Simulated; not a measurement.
All cells: G0W0@PBE, plasmon-pole screening, hard PAW set made for 700 eV; response cutoff 200 eV, empty bands to 200 eV, primitive cells on a 4×4×4 mesh, the pole fitted at a frequency of each cell's own, no spin-orbit coupling. Band edges are those of the mesh. The mesh is coarse, the sums aren't at the basis limit and many cells are compressed or hypothetical, so the values aren't those of the ambient crystals.

**Question.** Order these cells by the G0W0 correction to the gap between the Kohn-Sham band edges, largest first.
A.
```cif
data_structure
_symmetry_space_group_name_H-M 'P 1'
_symmetry_Int_Tables_number 1
_cell_length_a 4.2893
_cell_length_b 4.2893
_cell_length_c 4.2893
_cell_angle_alpha 60.000
_cell_angle_beta 60.000
_cell_angle_gamma 60.000
_cell_volume 55.80
loop_
_atom_site_label
_atom_site_type_symbol
_atom_site_fract_x
_atom_site_fract_y
_atom_site_fract_z
_atom_site_occupancy
O1 O 0.00000 0.00000 0.00000 1
Rb1 Rb 0.25000 0.25000 0.25000 1
Rb2 Rb 0.75000 0.75000 0.75000 1
```
B.
```
Ti O
1.0
     0.00000    2.33048    2.33048
     2.33048    0.00000    2.33048
     2.33048    2.33048    0.00000
Ti O
1 2
Direct
  0.00000 0.00000 0.00000
  0.25000 0.25000 0.25000
  0.75000 0.75000 0.75000
```
C.
```
Rh Li O
1.0
     1.45715    0.84129    4.56767
    -1.45715    0.84129    4.56767
     0.00000   -1.68257    4.56767
Rh Li O
1 1 2
Cartesian
  0.0000 0.0000 0.0000
  0.0000 0.0000 6.8515
  0.0000 0.0000 3.4258
  0.0000 0.0000 10.2773
```

**Answer.** C (1.39 eV), B (1.18 eV), A (0.96 eV).

Model cells at fixed atoms, which needn't be the relaxed known crystals.
